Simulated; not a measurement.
Computed with an electronic-structure code, DFT PBE, scalar-relativistic, plane waves, PAW. All cells share a 420 eV cutoff and Γ-centred k meshes spaced at most about 0.3 Å⁻¹ (about 0.25 or finer for metals, 2π included). No spin polarisation.

These are static total energies at zero pressure.

Task: Which of these relaxed structures of In2TeBr4 is the lowest in energy?
A.

Space group I4/mmm (No. 139). a = 7.832 Å, b = 7.832 Å, c = 8.599 Å, α = 90.00°, β = 90.00°, γ = 90.00°
```tsv
atom	site	symmetry	x	y	z
In	4d	-4m2	0.0000	0.5000	0.2500
Te	2a	4/mmm	0.0000	0.0000	0.0000
Br	8h	m.2m	0.2513	0.2513	0.0000
```

B.

Space group Fmmm (No. 69). a = 8.000 Å, b = 8.599 Å, c = 15.329 Å, α = 90.00°, β = 90.00°, γ = 90.00°
| atom | site | symmetry | x | y | z |
| --- | --- | --- | --- | --- | --- |
| In | 8c | 2/m.. | 0.0000 | 0.2500 | 0.2500 |
| Te | 4b | mmm | 0.5000 | 0.0000 | 0.0000 |
| Br | 16n | .m. | 0.7559 | 0.0000 | 0.3703 |

C.

Space group Pm (No. 6). a = 6.951 Å, b = 4.129 Å, c = 9.130 Å, α = 90.00°, β = 93.24°, γ = 90.00°
```json
{"atom": "In", "site": "1b", "symmetry": "m", "x": "0.5607", "y": "0.5000", "z": "0.4727"}
{"atom": "In", "site": "1a", "symmetry": "m", "x": "0.9037", "y": "0.0000", "z": "0.9367"}
{"atom": "Te", "site": "1b", "symmetry": "m", "x": "0.5680", "y": "0.5000", "z": "0.9765"}
{"atom": "Br", "site": "1b", "symmetry": "m", "x": "0.7990", "y": "0.5000", "z": "0.2452"}
{"atom": "Br", "site": "1b", "symmetry": "m", "x": "0.3509", "y": "0.5000", "z": "0.7164"}
{"atom": "Br", "site": "1a", "symmetry": "m", "x": "0.3405", "y": "0.0000", "z": "0.3510"}
{"atom": "Br", "site": "1a", "symmetry": "m", "x": "0.7968", "y": "0.0000", "z": "0.5991"}
```

Result: C. The next of these, A, lies 26 meV/atom higher. All come from invented guesses. The lowest form computed isn't among them: it has space group Pm (No. 6), 39.4 Å³/atom and lies 75 meV/atom below the best shown.

The k mesh leaves some 4 meV/atom of noise in the energy of each metallic cell. Weakly bound directions are ill-defined at this level, which has no dispersion term (Pm), and this can change margins and order among such cells. These runs have no spin–orbit coupling, which can matter for Te. Cells relaxed within their symmetry can be saddle points. Some types were kept out of the candidates beforehand, so the set may lack a known form.
